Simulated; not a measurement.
Level of theory: DFT PBE, scalar-relativistic, plane waves, PAW. All cells share a 420 eV cutoff and Γ-centred k meshes spaced about 0.3 Å⁻¹ or finer (0.25 for metals, 2π included). No spin polarisation.

Relaxed structures of KAgBi₂As₃, with energies over the first row. Coordination counts As atoms around Ag, Bi and K (those within 1.25 times the shortest such distance or 1.15 times the sum of covalent radii, 1.27 where that leaves under three; a plus sign parts nearer from farther groups; a slash parts the counts of unlike sites).

```
#   form                                  sites  V (Å³/atom)         coordination  ΔE (meV/atom)
1    R3m  K 3a; Ag 3a; Bi 3a, 3a; As 3a, 3a, 3a         28.9  K 6, Ag 3, Bi 3/3+3              0
2  P-6m2          K 1f; Ag 1c; Bi 2g; As 1e, 2h         29.2    K 6, Ag 3, Bi 3+3             18
3  P-6m2          K 1f; Ag 1c; Bi 2i; As 2h, 1e         32.4      K 6, Ag 3, Bi 4             73
4   P4mm          K 1a; Ag 1b; Bi 2c; As 1a, 2c         31.4    K 5, Ag 4, Bi 1+2            145
```

A further structure, relaxed alike:

Space group P3m1 (No. 156). a = 4.469 Å, b = 4.469 Å, c = 13.821 Å, α = 90.00°, β = 90.00°, γ = 120.00°
| atom | site | symmetry | x | y | z |
| --- | --- | --- | --- | --- | --- |
| K | 1a | 3m. | 0.0000 | 0.0000 | 0.4501 |
| Ag | 1c | 3m. | 0.6667 | 0.3333 | 0.6825 |
| Bi | 1b | 3m. | 0.3333 | 0.6667 | 0.1993 |
| Bi | 1a | 3m. | 0.0000 | 0.0000 | 0.8854 |
| As | 1b | 3m. | 0.3333 | 0.6667 | 0.9746 |
| As | 1a | 3m. | 0.0000 | 0.0000 | 0.6814 |
| As | 1c | 3m. | 0.6667 | 0.3333 | 0.2934 |

Q: Place it among the others.

A: It falls between rows 3 and 4, 102 meV/atom above row 1, with space group P3m1 (No. 156) and 34.1 Å³/atom. Counting As atoms around Ag, Bi and K, this cell has K 4, Ag 3, Bi 4 and row 1 has K 6, Ag 3, Bi 3/3+3. K has 4 As at 3.20–3.37 Å; Ag is surrounded by 3 As at 2.58 Å; Bi on its first site has 3 As at 2.89 Å and 1 As at 3.11 Å; around As on its first site lie 3 Bi at 2.86 Å and 1 Bi at 3.11 Å; 3 more sites not described.

The k mesh leaves some 4 meV/atom of noise in the energy of each metallic cell. These runs have no spin–orbit coupling, which can matter for Bi. Cells relaxed within their symmetry can be saddle points.

Time and hardware: 5 of the runs behind this (PBE cell relaxation; inputs of 7 atoms) took 3.5 to 12 min of wall time each (median 5.8 min), on 1 to 4 threads of Arm Neoverse V2. Launch command of the longest: `dft run input.yaml --threads 1 --pin off --max-ram 2560MiB --backend cpu --events-out ev --progress --plain --runs-dir out`. The hosts were shared with other jobs. The program was a development build.
